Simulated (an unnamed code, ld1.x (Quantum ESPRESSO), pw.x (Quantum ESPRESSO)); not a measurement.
## Equation-of-state test of one PAW potential (Cr)

* Element: Cr
* Generator: ld1.x (Quantum ESPRESSO) 7.5
* Type: PAW
* Functional: PBE
* Relativity: scalar-relativistic
* Frozen core: [Ar]
* Valence charge: 6
* Reference configuration: 3d5 4s1 4p0
* Partial waves: 4s (bound): rcut 2.75, rcutus 3.00 bohr; 4s channel at 0.2 Ry: rcut 2.75, rcutus 3.00 bohr; 4p (bound, empty): rcut 3.80, rcutus 4.00 bohr; 4p channel at 3.15 Ry: rcut 3.80, rcutus 4.00 bohr; 3d (bound): rcut 1.35, rcutus 1.85 bohr; 3d channel at 2.4 Ry: rcut 1.35, rcutus 1.85 bohr
* Local potential: all-electron potential smoothed inside 1.45 bohr (lloc = -2)
* Core correction: Bessel-smoothed model core inside 1.45 bohr
* Augmentation charge: PSQ, radius 1.25 bohr

Atomic tests: cutoffs needed: 30 Ry and 45 Ry (the cutoffs (Ry, on a coarse ladder) from which the occupation-weighted sum of valence levels, in a spherical-Bessel basis at the reference potential, stays within 10 and 1 mRy of its value at 400 Ry); ghost test: no extra level below or beside the all-electron valence levels (s, p, d, f tested) (spherical-Bessel basis up to 400 Ry, 20 bohr box); configuration tests: 2 of 7 tests not solved or not reliable.

Crystal test: bcc Cr in pw.x 7.5, no spin, 16³ k-points, Fermi–Dirac smearing 0.01 Ry, cutoffs 55/440 Ry. The reference is all-electron LAPW (unnamed code) with the same functional, mesh and smearing; V0 and B0 come from Birch–Murnaghan fits to the pressures at five volumes. Errors are pseudo minus all-electron; Δ is the rms difference of the E(V) curves that follow from these fits, minima aligned, over ±6 % about the mean V0. Mesh and smearing are coarse, so the numbers serve the comparison and aren't converged zero-temperature values; the lattice is a test structure that the element need not adopt. Spin polarisation and strong correlation are left out, which matters for this element.

All-electron: a0 = 2.849 Å (V0 = 11.56 Å³/atom), B0 = 256.7 GPa.

Question: How far does the potential miss the all-electron equation of state?

Answer: mean pressure error (GPa): +18.81. The pressure does not cross zero within the volumes sampled, so no fit is given. The largest radius (4.00 bohr) exceeds half the bond length (2.33 bohr), so the spheres overlap, which is one possible source of error among others. This is a poor potential for the solid. Atomic configuration tests: 2 of 7 tests not solved or not reliable. The logarithmic derivative shows an extra or strongly shifted pseudo pole above the reference energy (s near 1.23 Ry).

```json
{"V (Å³/atom)": "10.998", "P all-electron (GPa)": "14.15", "P pseudo (GPa)": "37.38"}
{"V (Å³/atom)": "11.288", "P all-electron (GPa)": "6.38", "P pseudo (GPa)": "27.18"}
{"V (Å³/atom)": "11.577", "P all-electron (GPa)": "-0.44", "P pseudo (GPa)": "18.17"}
{"V (Å³/atom)": "11.866", "P all-electron (GPa)": "-6.41", "P pseudo (GPa)": "10.19"}
{"V (Å³/atom)": "12.156", "P all-electron (GPa)": "-11.64", "P pseudo (GPa)": "3.16"}
```

Question: At the middle volume, how do free energy and pressure move when the wave cutoff is lowered (ecutrho held at 440 Ry)?

Answer:

```tsv
cutoff (Ry)	shift of F (meV/atom)	shift of P (GPa)
25	+353.0	-34.19
33	+27.8	-0.22
44	+13.1	-0.88
```

The run at the middle volume (145 k-points, 7 iterations) took about 9.2 s on one core of a shared host (Neoverse-V2, 96 threads, 742 GiB, load 30).
